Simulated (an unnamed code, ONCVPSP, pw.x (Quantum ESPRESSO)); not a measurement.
## Si (Z = 14): does the ONCV potential hold in the solid?

```
Element                 : silicon (Si)
Generator               : ONCVPSP 4.0.1.1 (patched build)
Type                    : optimised norm-conserving Vanderbilt (ONCV)
Functional              : PBE
Relativity              : scalar-relativistic
Frozen core             : [Ne]
Valence charge          : 4
Reference configuration : 3s2 (charge +2)
Partial waves           : 3s: rc 1.75 bohr, ncon 3, nbas 6, qcut 4.1 1/bohr, 1 projector; p scattering state at 0.04 Ha: rc 1.50 bohr, ncon 3, nbas 7, qcut 4.5 1/bohr, 1 projector
Local potential         : polynomial inside 1.25 bohr (lpopt 5, dvloc0 3 Ha)
Core correction         : none
```

In the p channel the program set the typed energies aside and used 0.050 Ha.

Atomic tests: cutoffs needed: 7.6 Ha and 21 Ha (the cutoffs (Ha) at which the residual kinetic energy of the hardest occupied pseudo-wave falls to 1 and 0.1 mHa per electron); ghost test: no bound ghost flagged; no localised positive-energy state flagged; configuration tests: 1 of 4 tests not solved or not reliable.

Crystal test: diamond Si in pw.x 7.5, no spin, 8³ k-points, Fermi–Dirac smearing 0.01 Ry, cutoffs 50/200 Ry. The reference is all-electron LAPW (unnamed code) with the same functional, mesh and smearing; V0 and B0 come from Birch–Murnaghan fits to the pressures at five volumes. Errors are pseudo minus all-electron; Δ is the rms difference of the E(V) curves that follow from these fits, minima aligned, over ±6 % about the mean V0. Mesh and smearing are coarse, so the numbers serve the comparison and aren't converged zero-temperature values; the lattice is a test structure that the element need not adopt.

```csv
V (Å³/atom),P all-electron (GPa),P pseudo (GPa)
19.440,5.01,3.29
19.951,2.31,0.67
20.463,-0.05,-1.62
20.975,-2.12,-3.62
21.486,-3.93,-5.37
```

All-electron: a0 = 5.469 Å (V0 = 20.45 Å³/atom), B0 = 88.5 GPa.

Pseudopotential: mean pressure error (GPa): -1.57; a0 (Å): 5.437; a0 error (%): -0.58; B0 error (%): +4.7; Δ (meV/atom): 7.0. This is a poor potential for the solid. Atomic configuration tests: 1 of 4 tests not solved or not reliable.

Q: At the middle volume, how do free energy and pressure move when the wave cutoff is lowered (ecutrho kept at four times it)?

A:

```
cutoff (Ry)  shift of F (meV/atom)  shift of P (GPa)
         22                  +14.7             -0.32
         30                   +4.2             -0.02
         40                   +1.9             +0.02
```

The run at the middle volume (29 k-points, 7 iterations) took about 12 s on one core of a shared host (Neoverse-N1, 64 threads, 124 GiB, load 60).
